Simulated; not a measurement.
## Structures of Hf₃W: which is lowest?

Plane-wave DFT with scalar-relativistic PAW potentials, cutoff 420 eV, Γ-centred meshes chosen by cell and gap, Gaussian smearing with energies taken to zero width. Every cell was relaxed (cell and atoms) in a run of its own, within the symmetry of its start. Functional: PBE.

Relaxed structures (starts from databases or built by putting these elements on another compound's sites):
A. Pm-3n, 8 atoms in the computed cell, a = 5.464 Å; sites (symmetry × multiplicity) Hf -4m.2 × 6, W m-3. × 2; start: built
B. Fm-3m, 4 atoms in the computed cell, a = 6.858 Å; sites (symmetry × multiplicity) Hf -43m × 8 + m-3m × 4, W m-3m × 4; start: built
C. P6_3/mmc, 8 atoms in the computed cell, a = 6.274 Å, c = 4.856 Å; sites (symmetry × multiplicity) Hf mm2 × 6, W -6m2 × 2; start: built

Task: Rank them by energy. Could pressure change the order?

Result:
| structure | group | E − E(lowest) (meV/atom) | V (Å³/atom) | gap on mesh (eV) |
| --- | --- | --- | --- | --- |
| B | Fm-3m | 0.0 | 20.16 | 0.00 |
| C | P6_3/mmc | 52 | 20.69 | 0.00 |
| A | Pm-3n | 56 | 20.39 | 0.00 |

B is lowest, 52 meV/atom under C. The lowest is also the densest of these, so pressure wouldn't bring one of the others in at first order. Other structures may lie lower than all of these, and vibrations aren't counted.

Spin-orbit coupling is left out, which matters for the bands of heavy elements.

Run times: 3 timed runs behind this (PBE cell relaxation; inputs of 4 to 8 atoms) took 44 s to 2.2 min of wall time each, on one thread of Intel Xeon 6975P-C (Granite Rapids). Launch command: `dft run input.yaml --threads 1 --pin off --max-ram 2560MiB --backend cpu --events-out ev --progress --plain --runs-dir out`. The hosts were shared, so the times are rough. The program was a development build.
